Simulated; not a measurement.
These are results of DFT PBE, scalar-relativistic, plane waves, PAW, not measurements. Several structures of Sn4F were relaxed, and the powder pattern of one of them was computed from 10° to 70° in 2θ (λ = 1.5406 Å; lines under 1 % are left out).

Cu Kα1 powder pattern (kinematic, no thermal factors).
```
2θ (°)  relative intensity
 13.15                  78
 17.67                  75
 22.09                   6
 28.43                  63
 32.02                  45
 35.78                  67
 36.80                 100
 38.27                  22
 40.17                  19
 40.19                  13
 42.45                   2
 44.22                   2
 47.97                   3
 48.76                  27
 51.49                  23
 53.39                   8
 54.53                   8
 54.87                   4
 54.89                  20
 57.78                   4
 58.13                   2
 59.87                  15
 61.93                   6
 64.96                  37
 66.95                  17
 67.25                   4
 67.26                  10
 69.86                   5
```

Task: Which structure gives it?
1.

```cif
data_structure
_symmetry_space_group_name_H-M 'Pm-3m'
_symmetry_Int_Tables_number 221
_cell_length_a 5.0596
_cell_length_b 5.0596
_cell_length_c 5.0596
_cell_angle_alpha 90.000
_cell_angle_beta 90.000
_cell_angle_gamma 90.000
_cell_volume 129.52
loop_
_atom_site_label
_atom_site_type_symbol
_atom_site_symmetry_multiplicity
_atom_site_Wyckoff_symbol
_atom_site_fract_x
_atom_site_fract_y
_atom_site_fract_z
_atom_site_occupancy
Sn1 Sn 3 c 0.00000 0.50000 0.50000 1
Sn2 Sn 1 a 0.00000 0.00000 0.00000 1
F1 F 1 b 0.50000 0.50000 0.50000 1
```

2.

```cif
data_structure
_symmetry_space_group_name_H-M 'P2_1/c'
_symmetry_Int_Tables_number 14
_cell_length_a 5.0690
_cell_length_b 9.2863
_cell_length_c 5.4942
_cell_angle_alpha 90.000
_cell_angle_beta 90.598
_cell_angle_gamma 90.000
_cell_volume 258.61
loop_
_atom_site_label
_atom_site_type_symbol
_atom_site_symmetry_multiplicity
_atom_site_Wyckoff_symbol
_atom_site_fract_x
_atom_site_fract_y
_atom_site_fract_z
_atom_site_occupancy
Sn1 Sn 4 e 0.55173 0.84545 0.77559 1
Sn2 Sn 4 e 0.94634 0.13757 0.84208 1
F1 F 2 c 0.00000 0.00000 0.50000 1
```

3.

```cif
data_structure
_symmetry_space_group_name_H-M 'P4/mmm'
_symmetry_Int_Tables_number 123
_cell_length_a 5.0155
_cell_length_b 5.0155
_cell_length_c 6.7259
_cell_angle_alpha 90.000
_cell_angle_beta 90.000
_cell_angle_gamma 90.000
_cell_volume 169.19
loop_
_atom_site_label
_atom_site_type_symbol
_atom_site_symmetry_multiplicity
_atom_site_Wyckoff_symbol
_atom_site_fract_x
_atom_site_fract_y
_atom_site_fract_z
_atom_site_occupancy
Sn1 Sn 2 f 0.00000 0.50000 0.00000 1
Sn2 Sn 2 g 0.00000 0.00000 0.27303 1
F1 F 1 c 0.50000 0.50000 0.00000 1
```

4.

```cif
data_structure
_symmetry_space_group_name_H-M 'P-6m2'
_symmetry_Int_Tables_number 187
_cell_length_a 4.7563
_cell_length_b 4.7563
_cell_length_c 8.8923
_cell_angle_alpha 90.000
_cell_angle_beta 90.000
_cell_angle_gamma 120.000
_cell_volume 174.22
loop_
_atom_site_label
_atom_site_type_symbol
_atom_site_symmetry_multiplicity
_atom_site_Wyckoff_symbol
_atom_site_fract_x
_atom_site_fract_y
_atom_site_fract_z
_atom_site_occupancy
Sn1 Sn 2 g 0.00000 0.00000 0.15948 1
Sn2 Sn 1 d 0.33333 0.66667 0.50000 1
Sn3 Sn 1 b 0.00000 0.00000 0.50000 1
F1 F 1 e 0.66667 0.33333 0.00000 1
```

Result: 3. Its strongest line, at 2θ = 36.80°, has d = λ/(2 sin θ) = 2.440 Å and is the (1 1 2) reflection of the conventional P4/mmm cell with a = 5.015 Å, c = 6.726 Å. The others have their strongest lines at 30.6° (1); 30.8° (2); 21.6° (4).

The cells needn't be stable.
